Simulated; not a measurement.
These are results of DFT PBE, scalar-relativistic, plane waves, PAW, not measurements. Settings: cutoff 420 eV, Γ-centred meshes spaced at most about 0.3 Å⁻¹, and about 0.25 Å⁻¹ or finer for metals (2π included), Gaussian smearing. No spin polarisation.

All energies are static (0 K, no zero-point motion).

Question: Order these relaxed structures of Hf₂AlN₃ by energy, lowest first, with the energy over the lowest of them.
A.

```
Hf Al N
1.0
     3.10906    0.00000    0.00000
    -1.55453    2.69253    0.00000
     0.00000    0.00000    7.74075
Hf Al N
2 1 3
Direct
  0.33333 0.66667 0.66681
  0.66667 0.33333 0.33319
  0.00000 0.00000 0.00000
  0.66667 0.33333 0.85498
  0.00000 0.00000 0.50000
  0.33333 0.66667 0.14502
```

B.

```
Hf Al N
1.0
     3.07066    0.00000    0.00000
    -1.53533    2.65927    0.00000
     0.00000    0.00000   16.14522
Hf Al N
4 2 6
Direct
  0.66667 0.33333 0.08353
  0.66667 0.33333 0.41647
  0.33333 0.66667 0.91647
  0.33333 0.66667 0.58353
  0.66667 0.33333 0.75000
  0.33333 0.66667 0.25000
  0.00000 0.00000 0.82717
  0.00000 0.00000 0.17283
  0.00000 0.00000 0.50000
  0.00000 0.00000 0.00000
  0.00000 0.00000 0.32717
  0.00000 0.00000 0.67283
```

Answer: A (0 meV/atom), B (163 meV/atom). Forms: A P-3m1; B P6_3/mmc. Counting N atoms around Al and Hf (those within 1.25 times the shortest such distance or 1.15 times the sum of covalent radii): A has Hf 6, Al 6; B has Hf 6, Al 6. Both come from invented guesses.

These runs have no spin–orbit coupling, which can matter for Hf. Cells relaxed within their symmetry can be saddle points. Some structure types and database cells were kept out of the candidates from the start, so a known form may be missing.
